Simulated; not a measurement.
# Property card for Be3NiS4

All numbers below come from an electronic-structure code, DFT PBE, scalar-relativistic, plane waves, PAW.

Settings: cutoff 420 eV, Γ-centred mesh 6×6×6 on the computed 8-atom cell, Gaussian smearing of 0.10 eV; collinear spin from starting moments 0.0 0.0 0.0 1.3 0.0 0.0 0.0 0.0 μB.

The structure is relaxed at this level of theory with its symmetry kept, and needn't be the ground state of this composition.

```cif
data_structure
_symmetry_space_group_name_H-M 'P 1'
_symmetry_Int_Tables_number 1
_cell_length_a 4.9587
_cell_length_b 4.9587
_cell_length_c 4.9587
_cell_angle_alpha 90.000
_cell_angle_beta 90.000
_cell_angle_gamma 90.000
_cell_volume 121.93
loop_
_atom_site_label
_atom_site_type_symbol
_atom_site_fract_x
_atom_site_fract_y
_atom_site_fract_z
_atom_site_occupancy
Be1 Be 0.50000 0.50000 0.00000 1
Be2 Be 0.50000 0.00000 0.50000 1
Be3 Be 0.00000 0.50000 0.50000 1
Ni1 Ni 0.00000 0.00000 0.00000 1
S1 S 0.25944 0.25944 0.25944 1
S2 S 0.25944 0.74056 0.74056 1
S3 S 0.74056 0.25944 0.74056 1
S4 S 0.74056 0.74056 0.25944 1
```

(1) Formation energy from the elements' standard states (uncorrected)?

(2) Kohn–Sham band gap?

(3) Density of states at the Fermi level?

(4) Orbital (Löwdin) character within 0.5 eV of the Fermi level?

(5) Bulk modulus?

(6) Its pressure derivative?

(7) Bader charge by site (e)?

(8) Total moment?

(9) Moment by site (μB)?

Results:

(1) -0.781 eV/atom.

(2) none (metal).

(3) 2.2 states/eV per cell.

(4) Ni 3d 53 %, S 3p 40 %, unprojected 6 %.

(5) 89 GPa.

(6) 3.7.

(7) Be (3 in the cell) 1.62, Ni (1 in the cell) 0.63, S (4 in the cell) -1.37.

(8) 1.99 μB per cell.

(9) Ni4 1.17, S5 0.10, S6 0.10, S7 0.10, S8 0.10.

The cell was found from a structure generator's guess, not taken from experiment. Löwdin shares on free-atom orbitals overweight diffuse shells.

Time and hardware: 3 of the runs behind this (inputs of 8 atoms) needed 9.2 s to 2.1 min of wall time each, on one thread of Intel Xeon 6975P-C (Granite Rapids). Launch command: `dft run input.yaml --threads 1 --pin off --max-ram 2560MiB --backend cpu --events-out ev --progress --plain --runs-dir out`. The hosts were shared with other jobs. The program was a development build.
